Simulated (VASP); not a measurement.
# ScAs in VASP: one cell, several levels of theory

Aim: gap, levels, forces and stress of ScAs in the rocksalt structure, strained and with displaced atoms at fixed geometry. Runs: PBE, r2SCAN.

The runs shown are made with VASP 6.6.1. PAW datasets, plane waves. (Simulation; spin polarisation is off.)

## Step 1: Starting point

It is triclinic, P1 (No. 1); a = 3.850 Å, b = 3.870 Å, c = 3.913 Å, α = 60.8°, β = 60.8°, γ = 89.6° in the conventional setting, 21.14 Å³ an atom. Sc has 6 As at 2.64–3.03 Å; As has 6 Sc at 2.64–3.03 Å.

The structure in full:

```
CELL_PARAMETERS angstrom
0.02870 2.72450 2.84190
2.75960 0.01070 2.85990
2.74480 2.72780 0.02550
ATOMIC_POSITIONS crystal
Sc 0.00260 0.94460 0.03130
As 0.52730 0.48850 0.50430
```

## Step 2: Single point with PBE

INCAR reads:

```
ENCUT = 520.000000
SIGMA = 0.020000
EDIFF = 1.00e-07
GGA = PE
PREC = Accurate
IBRION = -1
ISIF = 2
ISMEAR = -1
NBANDS = 15
NELM = 120
NSW = 0
LASPH = .TRUE.
LCHARG = .FALSE.
LWAVE = .FALSE.
LREAL = .FALSE.
```

KPOINTS reads:

```
KPOINTS created by Atomic Simulation Environment
0
Gamma
6 6 6
0 0 0
```

POSCAR reads:

```
Sc As
 1.0000000000000000
     0.0287000000000000    2.7244999999999999    2.8418999999999999
     2.7595999999999998    0.0107000000000000    2.8599000000000001
     2.7448000000000001    2.7277999999999998    0.0255000000000000
 Sc  As
   1   1
Cartesian
  2.6927050199999996  0.1025710600000000  2.7096486300000002
  2.7474007499999997  2.8174853399999997  2.9084546699999998
```

Potentials: the recommended PBE PAW datasets, 16 valence electrons in the neutral cell.

## Step 3: r2SCAN

Edit INCAR of step 2 so:

```diff
@@ -3,3 +3,4 @@
 EDIFF = 1.00e-07
-GGA = PE
+ALGO = Normal
+METAGGA = R2SCAN
 PREC = Accurate
```

KPOINTS is that of step 2.

POSCAR is that of step 2.

What does the calculation give? Wanted: for each run, gap; pressure; largest force.

**Answer**, as computed:

```
 level  gap (eV)  pressure (GPa)  largest force (eV/Å)
   PBE    -0.76*           -0.31                 0.768
r2SCAN    -0.58*           -0.76                 0.794
```

A negative gap is an overlap of bands. A star marks a gap among the mesh's points alone.

**Reading.** No gap over 0.02 eV opens at any of these levels. Forces up to 0.79 eV/Å (r2SCAN) show atoms off their equilibrium places at that level; the least is 0.768 eV/Å (PBE).
